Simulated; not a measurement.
This log comes from an electronic-structure code, run on an 8-atom cell of Sn3GeO4 built on the litharge structure (relaxed group Pmm2). It starts from a guessed cell.

The cell given to it:
```xyz
8
Lattice="3.7643 0.0000 0.0000 0.0000 7.5286 0.0000 0.0000 0.0000 4.8236" Properties=species:S:1:pos:R:3 pbc="T T T"
Sn    1.8821    5.6464    3.6883
Ge    0.0000    0.0000    1.1354
O     1.8821    0.0000    0.0000
O     0.0000    5.6464    0.0000
Sn    1.8821    1.8821    3.6883
Sn    0.0000    3.7643    1.1354
O     1.8821    3.7643    0.0000
O     0.0000    1.8821    0.0000
```

The log, with set-up remarks and timings taken out:
```
Crystal: 8 atoms, lattice volume = 136.700 Å³
Basis set: ecut = 420 eV, 2665 PW (Γ)
Bands: 48, of which v1, the nominal top of the filled ones, is band 40 counted from 1 (39 counted from 0)
Symmetry: 4 space group operations
Space group: Pmm2 (ITA 25)
k-points: 48 of 144 (time reversal used)
preconditioner: auto → Resta (q_TF=auto, 2.495 Å⁻¹)  ε∞=3.3  [insulator: Δε(μ)=0.370 eV  σ=0.020 eV  ℏωp=28.4 eV]
WARN: dispersion: an atom stands within reach of a switch of its C6 between two reference coordination numbers of its element […]
SCF 1 converged in 8 iterations: F = -24638.630901 eV  dr2 = 3.61e-8
relax step 1: F+E_penalty+E_count = -24638.63090122 eV  max|allowed force component| = 1.215e0 eV/Å  Δτ_max = 0.0000 Å  P = +1.055 GPa  Ω = 136.700 Å³
SCF 2 converged in 8 iterations: F = -24638.794689 eV  dr2 = 6.48e-7
relax step 2: F+E_penalty+E_count = -24638.79468949 eV  max|allowed force component| = 6.287e-1 eV/Å  Δτ_max = 0.1106 Å  P = -0.469 GPa  Ω = 132.590 Å³
SCF 3 converged in 7 iterations: F = -24638.846191 eV  dr2 = 2.77e-7
relax step 3: F+E_penalty+E_count = -24638.84619095 eV  max|allowed force component| = 3.256e-1 eV/Å  Δτ_max = 0.0499 Å  P = -0.128 GPa  Ω = 134.650 Å³
SCF 4 converged in 7 iterations: F = -24638.859549 eV  dr2 = 2.31e-7
relax step 4: F+E_penalty+E_count = -24638.85954858 eV  max|allowed force component| = 2.369e-1 eV/Å  Δτ_max = 0.0447 Å  P = -0.398 GPa  Ω = 134.288 Å³
SCF 5 converged in 6 iterations: F = -24638.867966 eV  dr2 = 4.62e-7
relax step 5: F+E_penalty+E_count = -24638.86796556 eV  max|allowed force component| = 2.383e-2 eV/Å  Δτ_max = 0.0114 Å  P = +0.189 GPa  Ω = 133.576 Å³
SCF 6 converged in 5 iterations: F = -24638.868061 eV  dr2 = 7.33e-8
relax step 6: F+E_penalty+E_count = -24638.86806076 eV  max|allowed force component| = 1.909e-2 eV/Å  Δτ_max = 0.0031 Å  P = +0.065 GPa  Ω = 133.753 Å³
SCF 7 converged in 6 iterations: F = -24638.869658 eV  dr2 = 7.81e-8
relax step 7: F+E_penalty+E_count = -24638.86965839 eV  max|allowed force component| = 4.643e-3 eV/Å  Δτ_max = 0.0170 Å  P = +0.020 GPa  Ω = 133.706 Å³
SCF 8 converged in 6 iterations: F = -24638.869523 eV  dr2 = 3.27e-9
relax step 8: F+E_penalty+E_count = -24638.86952281 eV  max|allowed force component| = 1.339e-3 eV/Å  Δτ_max = 0.0052 Å  P = -0.001 GPa  Ω = 133.797 Å³
SCF 9 converged in 7 iterations: F = -24638.865306 eV  dr2 = 3.45e-11
relax step 9: F+E_penalty+E_count = -24638.86530633 eV  max|allowed force component| = 2.068e-3 eV/Å  Δτ_max = 0.0000 Å  P = -0.068 GPa  Ω = 133.797 Å³  (SCF on a basis re-selected at this cell)
SCF 10 converged in 7 iterations: F = -24638.868568 eV  dr2 = 1.48e-8
relax step 10: F+E_penalty+E_count = -24638.86856811 eV  max|allowed force component| = 3.576e-2 eV/Å  Δτ_max = 0.0197 Å  P = +0.008 GPa  Ω = 132.925 Å³
SCF 11 converged in 6 iterations: F = -24638.867838 eV  dr2 = 3.88e-8
relax step 11: F+E_penalty+E_count = -24638.86783818 eV  max|allowed force component| = 3.779e-3 eV/Å  Δτ_max = 0.0051 Å  P = +0.012 GPa  Ω = 133.308 Å³
SCF 12 converged in 7 iterations: F = -24638.866901 eV  dr2 = 2.37e-11
relax step 12: F+E_penalty+E_count = -24638.86690114 eV  max|allowed force component| = 3.950e-3 eV/Å  Δτ_max = 0.0000 Å  P = +0.004 GPa  Ω = 133.308 Å³  (SCF on a basis re-selected at this cell)
SCF converged after 7 iterations
Free energy (F): -24638.866901 eV
Internal energy: -24638.866868 eV  (E = F + TS)
E sigma→0 (E₀):  -24638.866885 eV
Entropy (-TS):   -0.000033 eV (-0.004 meV/atom)
Fermi energy:    9.730590 eV
--- Per-component energies (eV) ---
  E_band       = -418.890038
  E_kinetic    = 1370.583182
  E_local      = -6681.911867
  E_nonlocal   = 512.125390
  E_hartree    = 3312.185183
  E_xc         = -1518.472867
  E_vxc        = -729.135896
  E_paw        = -15057.847123
  E_vpaw       = -1514.931177
  E_ewald      = -6573.724180
  E_disp       = -1.814507
  E_smearing   = -0.000033
--- Forces (eV/Å), atoms counted from 1 ---
  atom   1  Sn      0.00000      0.00294    -0.00244
  atom   2  Ge      0.00000      0.00000      0.00061
  atom   3  O       0.00000      0.00000    -0.00031
  atom   4  O       0.00000    -0.00048    -0.00074
  atom   5  Sn      0.00000    -0.00294    -0.00244
  atom   6  Sn      0.00000      0.00000      0.00395
  atom   7  O       0.00000      0.00000      0.00211
  atom   8  O       0.00000      0.00048    -0.00074
--- Stress (GPa, compression-positive) ---
        0.048766       0.000000       0.000000
        0.000000      -0.044274       0.000000
        0.000000       0.000000       0.007264
  P = ⅓ Tr σ = 0.0039 GPa (0.039 kbar)
--- Relaxed structure (10 steps of the walk, 10 accepted, 2 SCFs on fresh bases) ---
  F+E_penalty+E_count = -24638.86690114 eV   max|allowed force component| = 3.950e-3 eV/Å
  cell:  # Å, volume = 133.3082 Å³
    - [3.881239, 0.000000, 0.000000]
    - [0.000000, 7.346386, 0.000000]
    - [0.000000, 0.000000, 4.675336]
  atoms:
    - { symbol: Sn, position: [0.500000, 0.756562, 0.752271] }
    - { symbol: Ge, position: [0.000000, 0.000000, 0.220430] }
    - { symbol: O, position: [0.500000, 0.000000, 0.028480] }
    - { symbol: O, position: [0.000000, 0.762183, -0.004481] }
    - { symbol: Sn, position: [0.500000, 0.243438, 0.752271] }
    - { symbol: Sn, position: [0.000000, 0.500000, 0.249980] }
    - { symbol: O, position: [0.500000, 0.500000, 0.005530] }
    - { symbol: O, position: [0.000000, 0.237817, -0.004481] }
```

Question: What input produced it? Give the YAML.

Answer:
```yaml
crystal:
  # lattice and atoms as above
kpoints:
  mp_grid: { grid: [6, 4, 6] }
hamiltonian:
  xc: pbe
  dispersion: d3bj
scf:
  occupations: { method: fermi_dirac, width: 0.02 }
relax:
  f_tol: 0.005
  cell: {}
```
The relax steps with a changing cell volume need the relax block with cell. The lines shown narrow the functional down without fixing it; this is the one that was run. Not every key shows in the log; this is the file that was used.

Command: `dft run input.yaml --threads 2 --pin off --max-ram 29491MiB --backend cpu --events-out ev --progress --plain --runs-dir out`. It took 110 s on 2 threads of AMD EPYC 7R13 Processor (Zen 3) (shared host); peak host memory 0.69 GiB.

No spin polarisation and no zero-point or thermal motion; the cell was built from a prototype and may be hypothetical.
